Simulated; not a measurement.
Level of theory: DFT PBE, scalar-relativistic, plane waves, PAW. All cells share a 420 eV cutoff and Γ-centred k meshes spaced about 0.3 Å⁻¹ or finer (0.25 for metals, 2π included). No spin polarisation.

Relaxed structures of TaBi2O2, with energies over the first row. Coordination counts O atoms around Bi and Ta (those within 1.25 times the shortest such distance or 1.15 times the sum of covalent radii; a plus sign parts nearer from farther groups; the shortest distance is added where it is long for a bond).

```tsv
#	form	sites	V (Å³/atom)	coordination	ΔE (meV/atom)
1	C2	Ta 2a; Bi 4c; O 4c	23.7	Ta 4, Bi 2+2 from 3.4 Å	0
2	R-3m	Ta 3a; Bi 6c; O 6c	21.2	Ta 6, Bi 3 from 3.8 Å	152
3	P-3m1	Ta 1a; Bi 2d; O 2d	22.4	Ta 6, Bi 3 from 4.0 Å	155
4	I4/mmm	Ta 2a; Bi 4e; O 4c	19.5	Ta 4, Bi 4 from 3.2 Å	194
```

A further structure, relaxed alike:

```
Ta Bi O
1.0
     1.70087    0.98200   10.02738
    -1.70087    0.98200   10.02738
     0.00000   -1.96400   10.02738
Ta Bi O
1 2 2
Direct
  0.50000 0.50000 0.50000
  0.38494 0.38494 0.38494
  0.61506 0.61506 0.61506
  0.85672 0.85672 0.85672
  0.14328 0.14328 0.14328
```

Question: Place it among the others.

Answer: It falls between rows 1 and 2, 99 meV/atom above row 1, with space group R-3m (No. 166) and 20.1 Å³/atom. Counting O atoms around Bi and Ta, this cell has Ta 6, Bi 3 from 3.4 Å and row 1 has Ta 4, Bi 2+2 from 3.4 Å. Ta has 6 O at 2.09 Å, 6 Ta at 3.40 Å and 2 Bi at 3.46 Å; Bi is surrounded by 3 O at 3.39 Å, 6 Bi at 3.40 Å, 1 Ta at 3.46 Å and 3 Bi at 3.67 Å; O is surrounded by 3 Ta at 2.09 Å, 3 O at 2.42 Å, 3 Bi at 3.39 Å and 6 O at 3.40 Å.

The k mesh leaves some 4 meV/atom of noise in the energy of each metallic cell. No dispersion correction is applied, so the spacing and binding between layers, chains or molecules are poorly described (R-3m at 21.2 Å³/atom, P-3m1), and this can change margins and order among such cells. Spin–orbit coupling, which can matter for Bi and Ta, is left out. In C2, R-3m at 20.1 Å³/atom, R-3m at 21.2 Å³/atom, P-3m1, I4/mmm an odd number of electrons in the primitive cell allows no gap without spin; a larger cell or a magnetic state could open one. Trial moments fell under 0.15 μB along the way in C2, R-3m, P-3m1 and I4/mmm; another start might hold them. With atoms moved at random, row 1 ended within 5 meV/atom of its own energy, in a cell of lower symmetry. Other cells relaxed within their symmetry can be saddle points.

Wall time of the runs, where recorded: PBE single point (10 runs, 5 atoms), 25 to 93 s each on one thread; PBE cell relaxation (5 runs, 5 atoms), 3.2 to 9.6 min each on 1 to 4 threads; PBE phonon run, 18 min on 3 threads. They ran on Intel Xeon at 2.5 GHz (Skylake/Cascade Lake). Launch command of the longest: `dft run input.yaml --threads 3 --pin off --max-ram 7680MiB --backend cpu --events-out ev --progress --plain --runs-dir out`. This isn't a like-for-like benchmark. The hosts were shared, so the times are rough. The program was a development build.
